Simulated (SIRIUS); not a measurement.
The system is CuO.

```xyz
2
Lattice="2.8363 0.0000 0.0000 -1.4182 2.4563 0.0000 0.0000 0.0000 2.7681" Properties=species:S:1:pos:R:3 pbc="T T T"
Cu    0.0000    0.0000    0.0000
O     1.4182    0.8188    1.3841
```

Measurements of this composition are mostly on another form, of space group No. 15.

| Property | Result |
| --- | --- |
| Program | SIRIUS 7.10.0 |
| Task | single point |
| Functional | PBE |
| Potentials or basis | PseudoDojo 0.4.1 PBE standard (scalar relativistic) |
| Cutoff | 1254 eV |
| Density cutoff | 5016 eV |
| k mesh | 11 × 11 × 10 |
| Occupations | fermi-dirac, width 0.05 eV |
| Spin | no spin polarisation |

On this cell: pressure -0.8 GPa; largest force under 0.003 eV/Å; band gap on the k mesh none (metal or under the smearing width).

The same run follows on a disturbed copy (atoms moved at random, drawn with an rms of 0.05 Å):

```
Cu O
1.0
     2.83633    0.00000    0.00000
    -1.41816    2.45633    0.00000
     0.00000    0.00000    2.76811
Cu O
1 1
Direct
  0.01187 0.00460 0.98089
  0.64528 0.32784 0.50761
```

Question: What does the disturbed cell give?

Answer: The energy (extrapolated to zero smearing) moves by +3.1 meV/atom; pressure 0.1 GPa; largest force 0.271 eV/Å; band gap on the k mesh none (metal or under the smearing width).

Forces in eV/Å, atoms in the order of the input:
```
Cu   0.038 -0.030  0.267
O   -0.038  0.030 -0.267
```

Stress tensor (GPa, compression positive):
```
 3.67 -0.37 -0.79
-0.37  3.31 -0.29
-0.79 -0.29 -6.69
```

Caveats: an odd number of electrons without spin polarisation forces a metal; a magnetic or distorted state may lie lower; the run has no spin polarisation; semilocal functionals often make such compounds metallic where correlation or magnetic order opens a gap, which also shifts bond lengths.

Run times: of two timed runs behind this (PBE single point; inputs of 2 atoms), the shorter needed 67 s of wall time and the longer 6.2 min, on one thread of Arm Neoverse V2. The hosts were shared with other jobs, which can slow a run.
